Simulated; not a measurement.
# RaS (WC type): equation of state and elastic constants

The task here is to estimate one member of a computed series from the others.

Method: DFT PBEsol, scalar-relativistic, plane waves, PAW.

5 further runs of the same task are left out: 5 set aside as unsound or not needed.

## The structure to begin with

It takes space group P-6m2 (No. 187, hexagonal). The conventional cell has a = 4.414 Å, b = 4.414 Å, c = 4.027 Å, α = 90.00°, β = 90.00°, γ = 120.00°. Ra (site symmetry -6m2) is surrounded by 6 S at 3.25 Å. S (site symmetry -6m2) is surrounded by 6 Ra at 3.25 Å.

Coordinates:

```xyz
2
Lattice="4.4136 0.0000 0.0000 -2.2068 3.8223 0.0000 0.0000 0.0000 4.0266" Properties=species:S:1:pos:R:3 pbc="T T T"
Ra    0.0000    0.0000    0.0000
S     2.2068    1.2741    2.0133
```

This cell comes from an earlier session at PBEsol: 33.965 Å³/atom at 0.01 GPa, on a 6×6×6 mesh.

Volume factors to run: 0.980, 1.020, 0.960, 1.040.

Set-up of the first run:

The input, input.yaml:

```yaml
crystal:
  lattice:
    - [4.3839674782, 0.0, 0.0]
    - [-2.1919837391, 3.7966272055, 0.0]
    - [0.0, 0.0, 3.9996222058]
  atoms:
    - { symbol: Ra, position: [0.0, 0.0, 0.0] }
    - { symbol: S, position: [0.6666666667, 0.3333333333, 0.5] }
basis:
  ecutwfc: 600
  ecutrho_ratio: 5
kpoints:
  mp_grid: { grid: [6, 6, 6] }
hamiltonian:
  xc: pbesol
scf:
  occupations: { method: gaussian, width: 0.05 }
output:
  forces: true
  stress: true
  eigenvalues: true
relax:
  f_tol: 0.01
  max_steps: 40
  cell: { stress_tol: 0.1, fix: [volume] }
```

On the command line:

```
$ dft run input.yaml --threads 4 --pin off --max-ram 4096MiB --backend cpu --events-out ev --progress --plain --runs-dir out
```

Among the steps run: Scaling the volume by 0.980; Volume × 1.020; At 0.960 of the relaxed volume; At 1.040 of the relaxed volume.

One table of the session follows, with a row left open; its other results are not shown here.

```
volume (Å³/atom)  energy (meV/atom)  pressure (GPa)  gap (eV)
          32.606               7.31            1.77      1.86
          33.285                  ?               ?         ?
          33.965               0.00            0.01      1.89
          34.644               1.57           -0.74      1.90
          35.323               6.18           -1.43      1.89
```

Estimate the missing values for volume (Å³/atom) = 33.285.

Worked estimate for «energy (meV/atom)». A straight line through the neighbours (32.606, 7.31) and (33.965, 0.00) gives 7.31 + (0.00 − 7.31) × (33.285 − 32.606) / (33.965 − 32.606) = 3.66; a parabola fitted to 3 rows on both sides gives 1.92.

**Answer.** energy (meV/atom): 1.80; pressure (GPa): 0.86; gap (eV): 1.88. In «energy (meV/atom)» the line misses by +1.86 and the parabola by +0.12.

volume (Å³/atom), energy (meV/atom) and a bar:
```
    32.61        7.3 ##############################
    33.29        1.8 #######
    33.96        0.0 
    34.64        1.6 ######
    35.32        6.2 #########################
```

Limits of these values: Spin–orbit coupling is left out, though the cell holds Ra; in elements this heavy it can shift levels and gaps by tenths of an eV.

Wall times with 2 atoms in the input, where recorded: PBEsol fixed-volume relaxation (4 runs), 3 to 4.4 s each; PBEsol single point, 7.8 s; PBEsol elastic-constant run, 30 s. They ran on 4 threads of Arm Neoverse V2. Each time covers all that its run computed. The hosts were shared, so the times are rough. The program was a development build.
